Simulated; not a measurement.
input.yaml

```yaml
crystal:
  lattice:
    - [-2.326969035, 2.3283281705, 1.2932281153]
    - [2.3283281705, -2.326969035, 1.2932281153]
    - [2.3303497613, 2.3303497613, -1.290738856]
  atoms:
    - { symbol: Si, position: [7.6927e-06, 0.9999923073, 1.0] }
    - { symbol: Si, position: [0.7499923073, 0.2500076927, 0.5] }
hamiltonian:
  xc: r2scan
  pseudopotentials:
    kind: paw
    paw:
      Si: "pseudopotentials/Si.paw"
basis:
  ecutwfc: 500
  fft_grid_basis: typed
kpoints:
  mp_grid: { grid: [15, 15, 11], shift: [0, 0, 0] }
magnetization:
  spin_polarized: false
scf:
  occupations: { method: fermi_dirac, width: 0.1 }
  lower_state_search: "off"
output:
  stress: true
```

Output

```
Engine: dft, x86_64-unknown-linux-gnu
Pseudopotentials: kind: paw
Pseudopotential: Si, paw, valence charge 4, recommended cutoff 500 eV (meta_gga) 
Functional definition: r2SCAN
  parameter k0 = 0.174
  parameter k1 = 0.065
  parameter a1 = 4.9479
  exchange = r2scan_x(k0 = k0, k1 = k1, a1 = a1)
  correlation = r2scan_c
Crystal: 2 atoms, lattice volume = 28.067 Å³
Basis set: ecut = 500 eV, 741 PW (Γ), exchange–correlation on 108×108×108 points (64 copies of the dense FFT grid, shifted against one another)
Bands: 8, of which v1, the nominal top of the filled ones, is band 4 counted from 1 (3 counted from 0)
Symmetry: 4 space group operations
Space group: C2/c (ITA 15), of the structure as read, at distance tolerance 3.0e-5 Å
k-points: 664 of 2475
Non-local potential: Si, projectors of the file, l = 0: 2, l = 1: 2, l = 2: 2
PAW form: soft (Blöchl's): semilocal exchange-correlation on the pseudo side does not see the compensation charge
PAW frozen core: Si, regenerated for the run's functional (the file was generated under x = pbe(κ = 0.804, μ = 0.2195149727645171), c = pbe(β = 0.06672455060314922))
PAW one-centre angular grid: Si, 302 points (default); XC on 160 Gauss nodes
Initial density: superposition of atomic densities (neutral atoms: chi_scale 0, normalization atom), corrected by the library's trained network
Initial wavefunctions: pseudopotential atomic-orbital guess
Functional: x = r2scan, c = r2scan; τ floored in thin density (d = 2e-4 eV/Å³)
SCF iter   1: F=-1277.204802 eV  HF=-1277.159910 eV  |F-HF|=4.49e-2  |Δ(HF+E_count)|=         —  Δρ=4.46e-3  dr2=3.50e-3  dr2_τ=1.42e-2  ethr=1.77e-3  ⟨swp⟩=5.1  Hψ=43851  notcnv=0
SCF iter   2: F=-1277.210577 eV  HF=-1277.209294 eV  |F-HF|=1.28e-3  |Δ(HF+E_count)|=   4.94e-2  Δρ=3.50e-3  dr2=2.04e-3  dr2_τ=1.05e-5  ethr=4.37e-5  ⟨swp⟩=2.0  Hψ=15936  notcnv=0
SCF iter   3: F=-1277.210934 eV  HF=-1277.210869 eV  |F-HF|=6.47e-5  |Δ(HF+E_count)|=   1.58e-3  Δρ=4.24e-4  dr2=4.12e-5  dr2_τ=4.79e-6  ethr=2.54e-5  ⟨swp⟩=2.0  Hψ=7979  notcnv=0
SCF iter   4: F=-1277.210940 eV  HF=-1277.210911 eV  |F-HF|=2.97e-5  |Δ(HF+E_count)|=   4.11e-5  Δρ=2.83e-4  dr2=1.59e-5  dr2_τ=2.39e-7  ethr=5.15e-7  ⟨swp⟩=2.1  Hψ=8063  notcnv=0
SCF iter   5: F=-1277.210946 eV  HF=-1277.210946 eV  |F-HF|=3.56e-7  |Δ(HF+E_count)|=   3.50e-5  Δρ=2.93e-5  dr2=1.40e-7  dr2_τ=4.05e-9  ethr=1.99e-7  ⟨swp⟩=2.0  Hψ=8006  notcnv=0
SCF iter   6: F=-1277.210946 eV  HF=-1277.210946 eV  |F-HF|=9.76e-10  |Δ(HF+E_count)|=   4.34e-7  Δρ=3.15e-6  dr2=3.78e-9  dr2_τ=4.32e-11  ethr=1.25e-9  ⟨swp⟩=4.5  Hψ=16677  notcnv=0
SCF 1 converged in 6 iterations: F = -1277.210946 eV  dr2 = 3.78e-9
SCF converged after 6 iterations
Free energy (F): -1277.210946 eV
Harris-Foulkes:  -1277.210946 eV  (|F-HF|=9.76e-10)
Internal energy: -1277.188547 eV  (E = F + TS)
E sigma→0 (E₀):  -1277.199747 eV
Entropy (-TS):   -0.022399 eV (-11.199 meV/atom)
Fermi energy:    10.831561 eV
--- Per-component energies (eV) ---
  E_band       = 38.319175
  E_kinetic    = 85.728831
  E_local      = 2.363905  (includes V_loc(G=0)·N_el)
  E_nonlocal   = 49.873605
  E_hartree    = 2.071499
  E_xc         = -105.443130
  E_vxc        = -103.475479  (∫ρ·V_xc dr)
  E_paw        = -1038.637664  (= ΣΔE_a)
  E_vpaw       = -4.626802  (= ΣTr[D̂ρ^β])
  E_aug_tail   = 0.000009  (compensation charges beyond the density's cutoff)
  E_vtau       = 4.312155  (kinetic-family band-sum trace: ∫τ·v_τ [+ j·A + Jᵃ·Aᵃ] dr)
  E_ewald      = -272.992736
  E_core_change = -0.152866  (= ΣΔE_core)
  E_smearing   = -0.022399  (= −TS)
  E_closure    = -0.000000  (closes the sum)
  Σ components = -1277.210946   (vs F -1277.210946, Δ=0.00e0)
--- Stress (GPa, compression-positive) ---
       11.533025      -0.081013      -0.121324
       -0.081013      11.533025      -0.121324
       -0.121324      -0.121324      10.526872
  P = ⅓ Tr σ = 11.1976 GPa (111.976 kbar)
```

Command:

```sh
dft run input.yaml --threads 1 --pin off --max-ram 3584MiB --backend cpu --events-out ev --progress --plain --runs-dir out
```

On 1 thread of Intel(R) Xeon(R) Platinum 8259CL CPU @ 2.50GHz (Skylake/Cascade Lake) (shared host) this took about 28 s of wall time and 28 s of CPU time.
